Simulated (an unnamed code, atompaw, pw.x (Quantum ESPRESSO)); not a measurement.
**gallium (Ga): does the PAW (atompaw) potential hold in the solid?**

Ga (Z = 31), PAW, made with atompaw 4.2.0.5 (LDA (PW92), scalar-relativistic). Core [Ar] 3d10, reference 4s2 4p1. Waves: 4s (bound): rc 2.22 bohr; 4s channel at 2.7 Ry: rc 2.68 bohr; 4p (bound): rc 2.68 bohr; 4p channel at 4.8 Ry: rc 2.68 bohr; 4d channel at 0.35 Ry: rc 2.40 bohr; 4d channel at 3.1 Ry: rc 2.68 bohr. Local part: bessel scheme, radius 2.50 bohr. Core correction: smooth core density matched at 2.34 bohr. Augmentation charge: besselshape compensation charge, radius 2.50 bohr; PAW radius 2.68 bohr; waves and projectors: custom polynom vanderbiltortho.

Crystal test: diamond Ga in pw.x 7.5, no spin, 8³ k-points, Fermi–Dirac smearing 0.01 Ry, cutoffs 40/400 Ry. The reference is all-electron LAPW (unnamed code) with the same functional, mesh and smearing; V0 and B0 come from Birch–Murnaghan fits to the pressures at five volumes. Errors are pseudo minus all-electron; Δ is the rms difference of the E(V) curves that follow from these fits, minima aligned, over ±6 % about the mean V0. Mesh and smearing are coarse, so the numbers serve the comparison and aren't converged zero-temperature values; the lattice is a test structure that the element need not adopt.

```
V (Å³/atom)  P all-electron (GPa)  P pseudo (GPa)
     21.773                  2.85            3.64
     22.346                  1.35            2.08
     22.919                  0.04            0.72
     23.492                 -1.09           -0.46
     24.065                 -2.07           -1.49
```

All-electron: a0 = 5.683 Å (V0 = 22.94 Å³/atom), B0 = 48.4 GPa.

Pseudopotential: mean pressure error (GPa): +0.68; a0 (Å): 5.709; a0 error (%): +0.47; B0 error (%): -2.1; Δ (meV/atom): 3.4. The largest radius (2.68 bohr) exceeds half the bond length (2.32 bohr), so the spheres overlap, which is one possible source of error among others.

Question: At the middle volume, how do free energy and pressure move when the wave cutoff is lowered (ecutrho held at 400 Ry)?

Answer:

| cutoff (Ry) | shift of F (meV/atom) | shift of P (GPa) |
| --- | --- | --- |
| 18 | +1.5 | -0.02 |
| 24 | +0.2 | -0.01 |
| 32 | +0.1 | +0.00 |

The run at the middle volume (29 k-points, 7 iterations) took about 7.4 s on one core of a shared host (Intel(R) Xeon(R) 6975P-C, 192 threads, 378 GiB, load 70).
